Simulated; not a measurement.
Runs of the program on TePd. It takes space group F-43m (No. 216, cubic). The conventional cell has a = 6.621 Å, b = 6.621 Å, c = 6.621 Å, α = 90.00°, β = 90.00°, γ = 90.00°. Pd (site symmetry -43m) has 4 Te at 2.87 Å as nearest neighbours. Te (site symmetry -43m) is surrounded by 4 Pd at 2.87 Å. Measurements of this composition are mostly on another form, of space group No. 194.

```csv
task,level,U,points for each segment of the path,hubbard projectors,double counting,gap on the mesh (eV),pressure (GPa)
band structure,LDA+U,Pd d U = 4 eV,14,ortho-atomic (the default),fll (the default),none,-12.4
band structure,LDA+U,Pd d U = 5 eV,14,ortho-atomic (the default),fll (the default),none,-12.2
band structure,LDA+U,Pd d U = 6 eV,14,ortho-atomic (the default),fll (the default),none,(a)
single point,PBE,-,-,-,-,none,(b)
band structure,LDA,-,14,-,-,none,-12.6
```

Alike in all rows: potentials or basis built-in PAW; no spin polarisation; cell as given; k mesh 7 × 7 × 7; cutoff (eV) 420; smearing fermi-dirac 0.05 eV.

Task: Estimate the missing entries.

Result: (a) -12.1; (b) -9.0.

Caveats: the PAW data sets come from PBE, with cores solved anew for the run's functional, which leaves a small shift of forces and pressure (some runs); U without spin polarisation on a metal has little footing (some runs); the U is typed as a test and isn't derived for this compound (some runs).

A k mesh can miss the band edges, and the runs leave out spin-orbit coupling on Pd, Te.

A gap of «none» marks a metal or a gap under the smearing width.

Not every run made on this cell is shown here.

Wall time of the runs with 2 atoms in the input: PBE single point, 1.7 s on one thread of Intel Xeon at 2.3 GHz; LDA+U band structure (3 runs), 8.1 to 12 s each on 2 threads of Arm Neoverse V1; LDA band structure, 11 s on 2 threads of Arm Neoverse V1. The times give a sense of scale, and aren't a controlled comparison. The hosts were shared with other jobs. The program was a development build.
